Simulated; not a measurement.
# Relaxing niobium (A15)

All numbers below come from DFT, RPBE, plane waves (420 eV) with PAW, scalar-relativistic. The PAW files were generated under PBE, with cores re-solved for the functional.

k-point mesh 5×5×5, Fermi-Dirac smearing 0.1 eV, no spin polarisation. Cell and atoms relax.

Starting structure:

```yaml
crystal:
  lattice:
    - [5.23906, 0.00000, 0.00000]
    - [0.00000, 5.23906, 0.00000]
    - [0.00000, 0.00000, 5.23906]
  atoms:
    - { symbol: Nb, position: [0.00000, 0.00000, 0.00000] }
    - { symbol: Nb, position: [0.50000, 0.50000, 0.50000] }
    - { symbol: Nb, position: [0.25000, 0.00000, 0.50000] }
    - { symbol: Nb, position: [0.75000, 0.00000, 0.50000] }
    - { symbol: Nb, position: [0.50000, 0.25000, 0.00000] }
    - { symbol: Nb, position: [0.50000, 0.75000, 0.00000] }
    - { symbol: Nb, position: [0.00000, 0.50000, 0.25000] }
    - { symbol: Nb, position: [0.00000, 0.50000, 0.75000] }
```

Problem. What cell does the relaxation end in?

Solution. Pm-3n with a = 5.330 Å; 18.93 Å³ per atom against 17.98 at the start (5.3 %).

Problem. How much energy does the relaxation gain?

Solution. 25.6 meV per atom.

Path of the relaxation (the plane waves are chosen anew near the end, which can shift the energy a little):

| step | E − E(final) (meV/atom) | V (Å³/atom) | P (GPa) | max force (eV/Å) |
| --- | --- | --- | --- | --- |
| 0 | 25.57 | 17.975 | 8.96 | 0.000 |
| 1 | 0.64 | 19.047 | -1.00 | 0.000 |
| 2 | 0.23 | 18.934 | -0.07 | 0.000 |
| 3 | 0.23 | 18.926 | 0.00 | 0.000 |
| 4 | 0.00 | 18.926 | 0.00 | 0.000 |

Time and hardware: the RPBE relaxation behind this (8 atoms in its input) took 9.6 s of wall time on 4 threads of Arm Neoverse V1, with a peak memory of 0.52 GiB. The command was `dft run input.yaml --threads 4 --pin off --max-ram 8192MiB --backend cpu --events-out ev --progress --plain --runs-dir out`. The host was shared, and the program was a development build.
